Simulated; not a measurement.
**Ga started on a P site in zincblende GaP, 64 atoms, charge +1**

Computed with an electronic-structure code, DFT, PBEsol, PAW, plane waves.

Command:

```sh
dft run in.yaml --threads 8 --pin off --max-ram 118750MiB --runs-dir r --events-out ev --progress --plain --backend cuda --devices 0,
```

The input less its lattice and atoms (starting moments on atoms near the defect: 1 μB in all):

```yaml
crystal:
  symmetry: { detect: false }
kpoints:
  mp_grid: { grid: [1, 1, 1], shift: [0.25, 0.25, 0.25] }
hamiltonian:
  xc: pbesol
total_charge: 1
magnetization:
  spin_polarized: true
scf:
  occupations: { method: fermi_dirac, width: 0.01 }
relax:
  f_tol: 0.03
  max_steps: 80
  escape_saddle: false
  adjacent_minimum: "off"
output:
  forces: true
  eigenvalues: true
  populations: true
  charged_corrections: { epsilon: 11.1 }
```

Start:

```
Ga P
1.0
    10.87698    0.00000    0.00000
     0.00000   10.87698    0.00000
     0.00000    0.00000   10.87698
Ga P
33 31
Direct
  0.99861 0.00109 0.99833
  0.00063 0.00078 0.49876
  0.00146 0.49990 0.00134
  0.99689 0.50260 0.50210
  0.50318 0.99991 0.99771
  0.49850 0.99869 0.49612
  0.50143 0.50165 0.99887
  0.50178 0.50110 0.50237
  0.62510 0.62701 0.62804
  0.25194 0.25148 0.99783
  0.25239 0.24820 0.49598
  0.24910 0.75203 0.99561
  0.25189 0.75101 0.49864
  0.75070 0.24882 0.99906
  0.74791 0.25047 0.49973
  0.75047 0.75128 0.00098
  0.74970 0.74873 0.49581
  0.24890 0.00188 0.25058
  0.25144 0.00174 0.74820
  0.25133 0.50285 0.24879
  0.24791 0.49766 0.74730
  0.75124 0.99909 0.25396
  0.75045 0.00020 0.74816
  0.74879 0.50170 0.25231
  0.75053 0.49867 0.74683
  0.99945 0.25114 0.24894
  0.00219 0.24990 0.75147
  0.00322 0.74824 0.25150
  0.99621 0.75163 0.74903
  0.50162 0.24996 0.25047
  0.50116 0.24969 0.74947
  0.49739 0.74989 0.25059
  0.49903 0.75193 0.74908
  0.12682 0.12600 0.12634
  0.12318 0.12704 0.62669
  0.12538 0.62515 0.12150
  0.12458 0.62513 0.62249
  0.62744 0.12403 0.12355
  0.62998 0.12846 0.62414
  0.62329 0.62655 0.12085
  0.37622 0.37562 0.12219
  0.37392 0.37618 0.62564
  0.37680 0.87456 0.12530
  0.37923 0.87586 0.62584
  0.87600 0.37462 0.12200
  0.87789 0.37537 0.62399
  0.87347 0.87625 0.12278
  0.87523 0.87367 0.62676
  0.37530 0.12527 0.37504
  0.37809 0.12381 0.86911
  0.37796 0.62600 0.37569
  0.37550 0.62492 0.87567
  0.87515 0.12663 0.38000
  0.87631 0.12390 0.87726
  0.87404 0.62588 0.37413
  0.87580 0.62353 0.87532
  0.12849 0.37482 0.37395
  0.12524 0.37218 0.87383
  0.12342 0.87479 0.37612
  0.12440 0.87526 0.87189
  0.62474 0.37599 0.37793
  0.62674 0.37598 0.87539
  0.62325 0.87814 0.37640
  0.62413 0.87361 0.87452
```

Steps:

```csv
step,energy less the first (eV),largest force component (eV/Å)
start,0.000,1.136
1,-0.675,0.649
2,-0.748,1.033
3,-0.860,0.103
4,-0.867,0.043
5,-0.868,0.023
```

A structure on the way, about -0.75 eV from the start:

```xyz
64
Lattice="10.8770 0.0000 0.0000 0.0000 10.8770 0.0000 0.0000 0.0000 10.8770" Properties=species:S:1:pos:R:3 pbc="T T T"
Ga    0.0061    0.0059    0.0043
Ga    0.0284    0.0283    5.4285
Ga    0.0212    5.4425    0.0117
Ga    0.0325    5.4266    5.4423
Ga    5.4392    0.0258    0.0151
Ga    5.4327    0.0328    5.4351
Ga    5.4535    5.4481   10.8729
Ga    5.4005    5.3927    5.3906
Ga    6.6736    6.6426    6.7521
Ga    2.7262    2.7295   10.8697
Ga    2.7070    2.7112    5.4190
Ga    2.7313    8.1793   10.8691
Ga    2.7245    8.1352    5.4190
Ga    8.1811    2.7255   10.8751
Ga    8.1407    2.7187    5.4203
Ga    8.1591    8.1532    0.0038
Ga    8.3251    8.3472    5.3966
Ga    2.7225    0.0025    2.7046
Ga    2.7102    0.0302    8.1699
Ga    2.7151    5.4319    2.6999
Ga    2.7298    5.4287    8.1233
Ga    8.1789    0.0097    2.7109
Ga    8.1593    0.0334    8.1631
Ga    8.1284    5.4216    2.7146
Ga    8.3306    5.4031    8.2414
Ga    0.0051    2.7249    2.7126
Ga    0.0287    2.7123    8.1700
Ga    0.0073    8.1809    2.7144
Ga    0.0313    8.1563    8.1628
Ga    5.4349    2.7162    2.6936
Ga    5.4277    2.7254    8.1284
Ga    5.4181    8.1244    2.7121
Ga    5.4067    8.3471    8.2432
P     1.3586    1.3636    1.3506
P     1.3646    1.3648    6.7833
P     1.3645    6.7924    1.3553
P     1.3640    6.7996    6.7917
P     6.7943    1.3627    1.3552
P     6.7974    1.3627    6.7905
P     6.8003    6.7983    1.3555
P     4.0799    4.0821    1.3412
P     4.0427    4.0400    6.7676
P     4.0882    9.5141    1.3525
P     4.0478    9.5453    6.7680
P     9.5179    4.0887    1.3562
P     9.5424    4.0459    6.7714
P     9.5129    9.5098    1.3587
P     9.5746    9.5740    6.8413
P     4.0711    1.3627    4.0536
P     4.0856    1.3661    9.5136
P     4.0441    6.7723    4.0425
P     4.0990    6.7885    9.4823
P     9.5170    1.3568    4.0759
P     9.5270    1.3662    9.5176
P     9.4987    6.7644    4.0944
P     9.5649    6.8217    9.5524
P     1.3597    4.0732    4.0587
P     1.3670    4.0903    9.5112
P     1.3623    9.5161    4.0777
P     1.3673    9.5248    9.5159
P     6.7781    4.0386    4.0403
P     6.7907    4.0834    9.4911
P     6.7608    9.5064    4.0804
P     6.8267    9.5700    9.5595
```

End:

```xyz
64
Lattice="10.8770 0.0000 0.0000 0.0000 10.8770 0.0000 0.0000 0.0000 10.8770" Properties=species:S:1:pos:R:3 pbc="T T T"
Ga    0.0067    0.0031    0.0096
Ga    0.0205    0.0193    5.4286
Ga    0.0245    5.4352    0.0137
Ga    0.0287    5.4283    5.4376
Ga    5.4356    0.0231    0.0135
Ga    5.4274    0.0338    5.4348
Ga    5.4498    5.4469   10.8616
Ga    5.3862    5.3840    5.3726
Ga    6.7072    6.6964    6.8037
Ga    2.7252    2.7240   10.8684
Ga    2.7041    2.7053    5.4221
Ga    2.7340    8.1732   10.8710
Ga    2.7279    8.1389    5.4223
Ga    8.1753    2.7302   10.8752
Ga    8.1414    2.7275    5.4228
Ga    8.1583    8.1544    0.0040
Ga    8.3013    8.3156    5.3933
Ga    2.7179   10.8739    2.7126
Ga    2.7144    0.0240    8.1688
Ga    2.7121    5.4329    2.6918
Ga    2.7359    5.4326    8.1298
Ga    8.1728    0.0062    2.7163
Ga    8.1561    0.0385    8.1700
Ga    8.1269    5.4228    2.7135
Ga    8.3036    5.4288    8.2029
Ga   10.8755    2.7177    2.7137
Ga    0.0259    2.7140    8.1694
Ga    0.0037    8.1718    2.7191
Ga    0.0363    8.1516    8.1691
Ga    5.4327    2.7123    2.6905
Ga    5.4334    2.7338    8.1309
Ga    5.4234    8.1258    2.7127
Ga    5.4361    8.3141    8.1977
P     1.3630    1.3622    1.3545
P     1.3603    1.3590    6.7886
P     1.3624    6.7962    1.3536
P     1.3679    6.7979    6.7910
P     6.7961    1.3609    1.3537
P     6.7993    1.3673    6.7911
P     6.7980    6.7968    1.3504
P     4.0828    4.0836    1.3355
P     4.0493    4.0474    6.7650
P     4.0880    9.5170    1.3578
P     4.0538    9.5461    6.7720
P     9.5190    4.0876    1.3595
P     9.5456    4.0519    6.7762
P     9.5125    9.5114    1.3619
P     9.5607    9.5604    6.8475
P     4.0709    1.3643    4.0551
P     4.0892    1.3697    9.5100
P     4.0471    6.7733    4.0422
P     4.1075    6.8020    9.4759
P     9.5139    1.3581    4.0801
P     9.5305    1.3705    9.5236
P     9.4928    6.7668    4.0974
P     9.5646    6.8159    9.5525
P     1.3619    4.0734    4.0571
P     1.3722    4.0895    9.5102
P     1.3590    9.5122    4.0804
P     1.3711    9.5265    9.5210
P     6.7745    4.0452    4.0417
P     6.8036    4.0965    9.4844
P     6.7640    9.5015    4.0891
P     6.8218    9.5650    9.5537
```

The calculation finished and met its thresholds.

Time: 14 s of wall time on one NVIDIA GB300 with 8 processor threads, on a host shared with other runs; peak host memory 2 GiB.

How much energy did the relaxation gain, and which atom moved most?

0.87 eV in 5 steps, from a start with small random displacements; atom 17 (Ga) moved 0.23 Å, the median atom 0.04 Å (drift of the whole cell removed).

The moment started at 1 μB and ended at 1.0 μB; no other spin state is shown. The one k point has no symmetry partners, which can distort the end along one axis.
